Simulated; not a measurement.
Below is a relaxed structure of Gd2NF3. The cell was found from a structure generator's guess, not taken from experiment.

Computed with DFT PBE, scalar-relativistic, plane waves, PAW. Cutoff 420 eV, Γ-centred mesh, Gaussian smearing, collinear spin.

```
CELL_PARAMETERS angstrom
3.58467 0.00000 0.00000
0.00000 3.58467 0.00000
0.00000 0.00000 6.17696
ATOMIC_POSITIONS crystal
Gd 0.50000 0.50000 0.73098
Gd 0.00000 0.00000 0.26436
N 0.00000 0.00000 0.62001
F 0.50000 0.00000 0.02053
F 0.00000 0.50000 0.02053
F 0.50000 0.50000 0.34359
```

Energies over the elements count from the elements' standard structures at the same level (F₂, N₂ as molecules), with no fitted energy shifts.

(1) What space group does it have?

(2) How far does it lie from the elements in energy?

(3) Is it a metal?

(4) Which magnetic moments does it keep?

(5) From what recipe could a structure generator have reached it?

Results:

(1) P4mm (No. 99). Conventional cell: a = 3.585 Å, c = 6.177 Å. Gd on its first site has 5 F at 2.39–2.53 Å and 4 N at 2.63 Å; Gd on its second site has 1 N at 2.20 Å, 4 F at 2.34 Å and 4 F at 2.58 Å; N is surrounded by 1 Gd at 2.20 Å, 4 Gd at 2.63 Å and 8 F at 3.06 Å; F on a site of symmetry 2mm is surrounded by 2 Gd at 2.34 Å, 2 Gd at 2.53 Å, 6 F at 2.53–2.68 Å and 2 N at 3.06 Å; 1 more site not described.

(2) −3.058 eV/atom.

(3) No, the gap on the 8×8×6 mesh is 1.09 eV.

(4) 0.00 μB per atom net, the space between the atoms included; by site: Gd 6.8, -6.7 μB.

(5) One such recipe: species swapped into a database cell of Zr2As3S (P4mm, No. 99). Other recipes can lead to the same cell.

The last run used collinear spin, an 8×8×6 mesh (in the run's order of axes) for its 6-atom cell and Gaussian smearing of 0.02 eV. Kohn–Sham gaps at this level usually fall short of measured ones. The 4f shell of Gd is treated without a Hubbard U, which places its levels poorly. Another magnetic order may lie lower. Symmetry constrained the relaxation, so the result can be a saddle point. Another cell of the same search, in P4_2/mcm, lies 159 meV/atom lower, so this cell isn't the stable form at this level.

Time and hardware: 3 of the runs behind this (PBE cell relaxation; inputs of 6 to 12 atoms) took 2.2 to 20 min of wall time each, on one thread of Intel Xeon at 2.7 GHz. Launch command: `dft run input.yaml --threads 1 --pin off --max-ram 2560MiB --backend cpu --events-out ev --progress --plain --runs-dir out`. The hosts were shared with other jobs. The program was a development build.
